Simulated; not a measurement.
Recipe of this trial structure of ReBPt: random cell by space group and Wyckoff sites (P4/mmm, No. 123). The dimensions are guesses.

```xyz
3
Lattice="3.3371 0.0000 0.0000 0.0000 3.3371 0.0000 0.0000 0.0000 4.1553" Properties=species:S:1:pos:R:3 pbc="T T T"
Re    0.0000    0.0000    2.0776
B     0.0000    0.0000    0.0000
Pt    1.6686    1.6686    0.0000
```

Computed with an electronic-structure code, DFT PBE, scalar-relativistic, plane waves, PAW. Cutoff 420 eV, Gaussian smearing, Γ-centred meshes. Cell and atoms relax first on a coarse mesh and then on a finer one. In between, the cell is made exact in the group found at 0.06 Å. In metals the finer mesh still leaves noise of several meV/atom or more. The steps can't lower the symmetry of their start. No spin polarisation in the relaxation; trial moments died out in a coarse test.

A guess keeps its type if space group and coordination stay and the shape of the cell changes little (axis ratios within about 15 %, angles within 6°); the volume may change.

Problem. Does this structure survive the relaxation?

Solution. It keeps its type. The symmetry stays P4/mmm (No. 123). The volume per atom shrinks by 15.2 %, from 15.4 to 13.1 Å³. The shortest distance goes from 2.08 Å (Re–B) to 2.07 Å (Re–B). The ratio c/a of the conventional cell changes by a factor of 1.08. Counting neighbours within 15 % of an atom's shortest distance, the start has B 6, Pt 4, Re 2 and the end B 6, Pt 4, Re 2.

The zero of energy is the elements' standard structures at the same level; no fitted shifts are applied.

Problem. At what energy does it end?

Solution. +0.52 eV/atom. It can't be a ground state, since the elements alone are lower.

The last run used a 16×16×12 mesh (in the run's order of axes) for its 3-atom cell and Gaussian smearing of 0.10 eV. These runs have no spin–orbit coupling, which can matter for Pt and Re. Symmetry constrained the relaxation, so the result can be a saddle point. Another cell of ReBPt relaxed alike, in P4/nmm, lies 0.52 eV/atom lower, so this cell isn't the stable form at this level.

Wall times, where recorded: PBE single point (2 runs, 3 atoms), 1.7 to 6.5 s each; PBE cell relaxation (3 runs, 3 to 6 atoms), 12 s to 2.1 min each. They ran on one thread of Arm Neoverse V1. Launch command: `dft run input.yaml --threads 1 --pin off --max-ram 2560MiB --backend cpu --events-out ev --progress --plain --runs-dir out`. This isn't a like-for-like benchmark. The hosts were shared, so the times are rough. The program was a development build.
